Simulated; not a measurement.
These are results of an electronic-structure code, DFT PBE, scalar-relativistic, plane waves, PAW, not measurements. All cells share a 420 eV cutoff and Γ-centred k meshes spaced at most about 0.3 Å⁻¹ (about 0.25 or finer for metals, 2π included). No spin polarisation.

Each guess is relaxed in cell and atoms at zero pressure, on a coarse mesh first where it starts far from rest and then on a converged one. The steps can't lower the symmetry of the start, but it can rise. Energies are static (0 K, no zero-point motion).

Two unrelaxed guesses for CaZnBr4:

A.

```
CELL_PARAMETERS angstrom
0.00000 4.35551 4.35551
4.35551 0.00000 4.35551
4.35551 4.35551 0.00000
ATOMIC_POSITIONS crystal
Ca 0.00000 0.00000 0.00000
Zn 0.25000 0.25000 0.25000
Br 0.62495 0.12516 0.62495
Br 0.62495 0.62495 0.62495
Br 0.12516 0.62495 0.62495
Br 0.62495 0.62495 0.12516
```

B.

```
CELL_PARAMETERS angstrom
4.82545 -4.86716 0.00000
4.82545 4.86716 0.00000
0.00000 0.00000 4.31859
ATOMIC_POSITIONS crystal
Ca 0.50000 0.50000 0.50000
Zn 0.00000 0.00000 0.00000
Br 0.79590 0.20410 0.50000
Br 0.30724 0.30724 0.00000
Br 0.69276 0.69276 0.00000
Br 0.20410 0.79590 0.50000
```

Question: Where do they end, and which end is lower?

Answer: B ends lower, by 1.18 eV/atom. A: F-43m at 27.5 Å³/atom → F-43m at 30.8 Å³/atom; B: Cmmm at 33.8 Å³/atom → Cmmm at 30.1 Å³/atom. Counting Br atoms around Ca and Zn (those within 1.25 times the shortest such distance or 1.15 times the sum of covalent radii, 1.27 where that leaves under three; the shortest distance is added where it exceeds 1.18 times the sum of covalent radii), the end of A has Ca 12 from 3.7 Å, Zn 12 from 3.7 Å and the end of B has Ca 6, Zn 6. End of A. Conventional cell: a = 9.038 Å. Ca is surrounded by 12 Br at 3.75 Å and 4 Zn at 3.91 Å; Zn is surrounded by 12 Br at 3.75 Å and 4 Ca at 3.91 Å; around Br lie 6 Br at 3.19–3.20 Å, 3 Ca at 3.75 Å and 3 Zn at 3.75 Å. End of B. Conventional cell: a = 9.430 Å, b = 9.450 Å, c = 4.055 Å. Ca is surrounded by 6 Br at 2.85–2.99 Å; Zn has 6 Br at 2.66–2.72 Å; Br on a site of symmetry 2mm has 2 Zn at 2.66 Å and 1 Ca at 2.99 Å; 1 more site not described.

Ends held by symmetry can be saddle points.
